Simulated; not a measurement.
## MgGa$_{15}$N$_{16}$: reading a single point

```
Mg Ga N
1.0
     6.44385    0.00000    0.00000
    -3.22193    5.58054    0.00000
     0.00000    0.00000   10.40682
Mg Ga N
1 15 16
Cartesian
  -1.6110 4.6505 0.0000
  -1.6110 4.6505 5.2034
  0.0000 1.8602 0.0000
  0.0000 1.8602 5.2034
  1.6110 4.6505 0.0000
  1.6110 4.6505 5.2034
  3.2219 1.8602 0.0000
  3.2219 1.8602 5.2034
  0.0000 3.7204 2.6017
  0.0000 3.7204 7.8051
  1.6110 0.9301 2.6017
  1.6110 0.9301 7.8051
  3.2219 3.7204 2.6017
  3.2219 3.7204 7.8051
  4.8329 0.9301 2.6017
  4.8329 0.9301 7.8051
  -1.6110 4.6505 1.9471
  -1.6110 4.6505 7.1755
  0.0000 1.8602 1.9721
  0.0000 1.8602 7.1755
  1.6110 4.6505 1.9721
  1.6110 4.6505 7.1755
  3.2219 1.8602 1.9721
  3.2219 1.8602 7.1755
  0.0000 3.7204 4.5738
  -0.0205 3.7322 9.7852
  1.6110 0.9301 4.5738
  1.6110 0.9064 9.7852
  3.2219 3.7204 4.5738
  3.2424 3.7322 9.7852
  4.8329 0.9301 4.5738
  4.8329 0.9301 9.7772
```

Method: r2SCAN, collinear spin; PAW, plane waves to 500 eV, 3×3×2 Γ-centred mesh, fermi-dirac occupations (width 0.1 eV), atoms fixed.

The state carries no moments; the state need not be the lowest.

Problem. Where is the largest force?

Solution. The largest is on N26 (and as large on other atoms): 2.20 eV/Å, components (1.76, -1.02, -0.84). It makes 176° with the line to a nearest neighbour, Mg1 at 1.94 Å, pointing away from it.

Problem. How is the charge shared?

Solution. Bader charges in e: Mg +1.69, Ga +1.64, N -1.71 to -1.62. In the mean Mg gives up most and N takes most.

Problem. What do density and ELF say about some of the short contacts?

Solution. Mg–N at 1.94 Å: least valence density 0.42 e/Å³ and ELF 0.12 there. Ga–N at 1.96 Å: least valence density 0.70 e/Å³ and ELF 0.39 there. These are pseudo-fields; inside the PAW spheres they differ from the all-electron ones.

Problem. Is the cell too large or too small?

Solution. The pressure is -3.9 GPa (compression positive), so with the atoms held at these fractions the cell would first shrink; the forces are large, so a full relaxation may end otherwise. The principal stresses -4.5, -4.5, -2.6 GPa differ, so its shape would change too.

Problem. What happens at the Fermi level?

Solution. It is a metal, with about 5.6 states/eV a cell as the mean within 0.25 eV of the Fermi level, mostly N p (93 %).

Origin: a cell with a point defect, so it need not be a known compound. Caveats: the k mesh is coarse if the cell is a metal; atoms or cell far from equilibrium.

Cost: the run behind this (32 atoms in its input) took 1.9 min of wall time on 4 threads (processor not recorded). The program was a development build.
